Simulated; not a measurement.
Level: PBE, no spin polarisation; 420 eV; 7×7×7 Γ-centred mesh; gaussian occupations (width 0.1408 eV); the program, fixed geometry.

Computed maps in the lattice plane spanned by b (left to right, 4.85 Å, 15 points from zero) and c (bottom to top, 4.85 Å, 15 points from zero), 90° apart, at height 0.000 along a. The fields are smooth PAW ones with compensation charges, not the true ones near nuclei.

Valence density. Digits on a logarithmic scale: 0 up to 0.03 e/Å³, each further digit a factor of 1.6, 9 from 1.3 e/Å³ up:
```
999642222224699
998533333333589
765434444443456
443345566554334
223456899865432
223458999985432
223469999996432
223469999996432
223458999985432
223456899865432
443345566554334
765434444443456
998533333333589
999642222224699
999742222224799
```

Problem. The cell is YPb₃. Which atoms lie within 0.2 Å of this plane, and where (fractions of b and c)?

Solution. Y at (0.00, 0.00), Pb at (0.50, 0.50). The whole cell:
```yaml
crystal:
  lattice:
    - [4.84556, 0.00000, 0.00000]
    - [0.00000, 4.84556, 0.00000]
    - [0.00000, 0.00000, 4.84556]
  atoms:
    - { symbol: Y, position: [0.00000, 0.00000, 0.00000] }
    - { symbol: Pb, position: [0.00000, 0.50000, 0.50000] }
    - { symbol: Pb, position: [0.50000, 0.00000, 0.50000] }
    - { symbol: Pb, position: [0.50000, 0.50000, 0.00000] }
```

Origin: a known structure type with other elements, at an estimated volume, so it need not be a known compound.

The run behind this (4 atoms in its input) took 21 s of wall time on one thread (processor not recorded). The program was a development build.
